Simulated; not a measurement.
**Mg3Si2H4O9: ¹⁷O NMR of the central transition**

Cell: a structure deposited in the COD (listed for 753 K) whose atoms were relaxed with PBE, the cell held.

Space group P31m (No. 157); a = 5.3320, c = 7.3320 Å, γ = 120.00°.

| site | Wyckoff | site symmetry | x | y | z |
| --- | --- | --- | --- | --- | --- |
| Mg | 3c | ..m | 0.3312 | 0.0000 | 0.4608 |
| Si | 2b | 3.. | 0.3333 | 0.6667 | 0.0781 |
| H6 | 3c | ..m | 0.6494 | 0.0000 | 0.7258 |
| H9 | 1a | 3.m | 0.0000 | 0.0000 | 0.1763 |
| O10 | 2b | 3.. | 0.3333 | 0.6667 | 0.2970 |
| O12 | 3c | ..m | 0.5132 | 0.0000 | 0.9934 |
| O15 | 3c | ..m | 0.6646 | 0.0000 | 0.5942 |
| O18 | 1a | 3.m | 0.0000 | 0.0000 | 0.3079 |

One atom of each set is listed.

The numbers come from a DFT calculation (r2SCAN, plane waves and PAW, scalar-relativistic, 500 eV cutoff, Γ-centred 5×5×3 k-points, Fermi–Dirac smearing 0.02 eV).

¹⁷O has I = 5/2 and Q = -25.58 mb (Pyykkö 2018); at 14.1 T its Larmor frequency is ν₀ = 81.4 MHz. Only the quadrupole interaction is simulated: positions count from each site's isotropic chemical shift, and shift anisotropy, dipolar and J coupling are left out, though they dominate static lines narrower than about 10 kHz.

(1) Simulate the second-order pattern (static powder, Gaussian broadening 1 kHz) of site O15 (1 H at 0.97 Å, 3 Mg at 2.03 Å).

## Answers

(1) The calculation gives C_Q = -8.12 MHz and η = 0.00, so ν_Q = 1.22 MHz and the centre of gravity lies at -59.7 ppm (-4.86 kHz).

```csv
offset (kHz),height
-17.67,1
-16.44,76
-15.21,100
-13.99,62
-12.76,50
-11.53,43
-10.31,39
-9.08,37
-7.85,35
-6.63,33
-5.40,33
-4.17,32
-2.95,32
-1.72,32
-0.49,30
0.73,25
1.96,26
3.19,28
4.42,31
5.64,35
6.87,43
8.10,70
9.32,56
10.55,1
```

At O15 V_zz points along its shortest bond, to H (within 1°).

The largest force is 0.4 eV/Å, so the atoms aren't at the calculated equilibrium and relaxing them would move these values. The entry's hydrogen positions were far off; the other atoms hardly move on relaxation.

The run behind this (18 atoms in its input) took 43 s of wall time on one thread of Intel Xeon Platinum 8375C (Ice Lake). Launch command: `dft run input.yaml --threads 1 --pin off --max-ram 2560MiB --backend cpu --events-out ev --progress --plain --runs-dir out`. The host was shared, so the time is rough. The program was a development build.
